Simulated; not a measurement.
The calculation used DFT PBE, scalar-relativistic, plane waves, PAW. All cells share a 420 eV cutoff and Γ-centred k meshes spaced about 0.3 Å⁻¹ or finer (0.25 for metals, 2π included). No spin polarisation in the final relaxations.

All energies are static (0 K, no zero-point motion). All come from trial cells, and lower structures may exist.

Question: Which of these relaxed structures of Be₃ZnSe₄ is the lowest in energy?
A.

Space group P-43m (No. 215). a = 5.319 Å, b = 5.319 Å, c = 5.319 Å, α = 90.00°, β = 90.00°, γ = 90.00°
| atom | site | symmetry | x | y | z |
| --- | --- | --- | --- | --- | --- |
| Be | 3c | -42.m | 0.5000 | 0.5000 | 0.0000 |
| Zn | 1a | -43m | 0.0000 | 0.0000 | 0.0000 |
| Se | 4e | .3m | 0.2629 | 0.7371 | 0.7371 |

B.

Space group I-42m (No. 121). a = 5.321 Å, b = 5.321 Å, c = 10.600 Å, α = 90.00°, β = 90.00°, γ = 90.00°
```csv
atom,site,symmetry,x,y,z
Be,2b,-42m,0.5000,0.5000,0.0000
Be,4d,-4..,0.0000,0.5000,0.2500
Zn,2a,-42m,0.0000,0.0000,0.0000
Se,8i,..m,0.7666,0.7666,0.3684
```

Answer: B. It has Be and Zn ordered on zinc blende sites, space group I-42m (No. 121); the next, A, with Be and Zn ordered on zinc blende sites, space group P-43m (No. 215), lies 11 meV/atom higher. Counting Se atoms around Be and Zn (those within 1.25 times the shortest such distance or 1.15 times the sum of covalent radii), the lowest and the next both have Be 4, Zn 4.

With atoms moved at random, I-42m came back. Without a clear test, and held by symmetry: P-43m. Some structure types and database cells were kept out of the candidates from the start, so a known form may be missing.

Run times: 4 of the runs behind this (PBE cell relaxation; inputs of 8 atoms) took 6.8 to 30 s of wall time each, on one thread of Intel Xeon 6975P-C (Granite Rapids). Launch command: `dft run input.yaml --threads 1 --pin off --max-ram 2560MiB --backend cpu --events-out ev --progress --plain --runs-dir out`. The hosts were shared, and the program was a development build.
